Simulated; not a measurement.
# Calculated field gradients at the nuclei for Mo2C at a changed volume

The cell is a structure deposited in the COD, relaxed with PBE at fixed cell and then changed (volume scaled by 1.06, ions relaxed).

Space group Pbcn (No. 60); a = 4.8279, b = 6.1432, c = 5.3122 Å.

```
site  Wyckoff  site symmetry       x       y       z
  Mo       8d              1  0.2495  0.1232  0.0795
   C       4c            .2.  0.0000  0.3761  0.2500
```

One atom of each set is listed.

Level of theory: DFT, PBE, plane waves and PAW, scalar-relativistic, 420 eV cutoff, Γ-centred 9×7×9 k-points, Fermi–Dirac smearing 0.05 eV.

V_zz is the principal component of the electric field gradient with the largest magnitude, η = (V_xx − V_yy)/V_zz and C_Q = eQV_zz/h.

97Mo: I = 5/2, Q = 255.0 mb. Quadrupole moments are those of Pyykkö's year-2017 table.

```tsv
site	atoms	first shell	V_xx, V_yy, V_zz (10²¹ V/m²)	η	C_Q (MHz)
Mo	8	3 C at 2.13–2.16 Å	1.28, 3.95, -5.23	0.51	-32.3
C	4	6 Mo at 2.13–2.16 Å	0.064, 0.21, -0.27	0.53	–
```

C has no stable isotope with a ground-state quadrupole moment in the table, so no C_Q is given.

With no gap above 0.1 eV, as in a metal, the gradients can converge slowly in k. Without spin–orbit coupling (the program notes it for Mo) the gradients can shift by some per cent, and by up to a factor of two, as the program warns. At this changed cell the PBE pressure is -13 GPa.

Time and hardware: the run behind this (12 atoms in its input) took 30 s on 4 threads of Intel Xeon 6975P-C (Granite Rapids), with a peak memory of 1.4 GiB. Launch command: `dft run input.yaml --threads 4 --pin off --max-ram 8192MiB --backend cpu --events-out ev --progress --plain --runs-dir out`. The host was shared, so the time is rough. The program was a development build.
